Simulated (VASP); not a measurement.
VASP 6.6.1 run: SrHfO₃

INCAR

```
LASPH = .TRUE.
ISMEAR = 0
NBANDS = 27
NELM = 64
NSW = 0
ISIF = 2
LDAUTYPE = 2
EDIFF = 1E-7
LDAUU = 0 2.0 0
IBRION = -1
METAGGA = RSCAN
LDAU = .TRUE.
SIGMA = 0.01
ENCUT = 520
PREC = Accurate
LMAXMIX = 4
LREAL = .FALSE.
ISYM = 3
LWAVE = .FALSE.
LDAUJ = 0 0 0
LCHARG = .FALSE.
LDAUL = -1 2 -1
```

KPOINTS

```
KPOINTS created by Atomic Simulation Environment
0
Gamma
6 6 6
0 0 0
```

POSCAR

```
Sr Hf O
 1.0000000000000000
     4.1180616827296888    0.0000000000000000    0.0000000000000000
     0.0000000000000000    4.1180616827296888    0.0000000000000000
     0.0000000000000000    0.0000000000000000    4.1180616827296888
 Sr  Hf  O
   1   1   3
Cartesian
 -0.0000000000000000  0.0000000000000000  0.0000000000000000
  2.0590308413648448  2.0590308413648448  2.0590308413648448
  2.0590308413648448  2.0590308413648448 -0.0000000000000000
  2.0590308413648448 -0.0000000000000000  2.0590308413648448
  0.0000000000000000  2.0590308413648448  2.0590308413648448
```

The recommended PBE PAW datasets give the neutral cell 38 valence electrons.

Command

```
mpirun -np 1 vasp_std
```

Problem. How does this run end, and what does it give?

Solution. VASP stopped with an error.

OSZICAR

```
N       E                     dE             d eps       ncg     rms          rms(c)
DAV:   1     0.103236514800E+03    0.10324E+03   -0.21587E+04  1080   0.142E+03
DAV:   2    -0.150973045973E+03   -0.25421E+03   -0.24690E+03  1312   0.337E+02
DAV:   3    -0.162526825338E+03   -0.11554E+02   -0.11488E+02  1468   0.656E+01
DAV:   4    -0.162885233575E+03   -0.35841E+00   -0.35757E+00  1698   0.910E+00
DAV:   5    -0.162889172406E+03   -0.39388E-02   -0.39386E-02  1404   0.912E-01
```

Standard output (part)

```
POSCAR found type information on POSCAR SrHfO
 POSCAR found :  3 types and       5 ions
 LDA part: xc-table for (None), standard interpolation
 POSCAR, INCAR and KPOINTS ok, starting setup
 WAVECAR not read
 entering main loop
|                     _     ____    _    _    _____     _                     |
|                    | |   | |_) | | |  | | | |  __    | |                    |
|                    |_|   |  _ <  | |  | | | | |_ |   |_|                    |
|                     _    | |_) | | |__| | | |__| |    _                     |
|     internal error in CHECK_FULL_KPOINTS: KPOINTS_FULL not properly         |
|     initialised                                                             |
|     If you are not a developer, you should not encounter this problem.      |
|     Please submit a bug report.                                             |
```

Time and hardware: the VASP run behind this (5 atoms in its input) lasted 20 s of wall time on one MPI rank of Intel Xeon Platinum 8488C. The host was shared, so the time is rough.
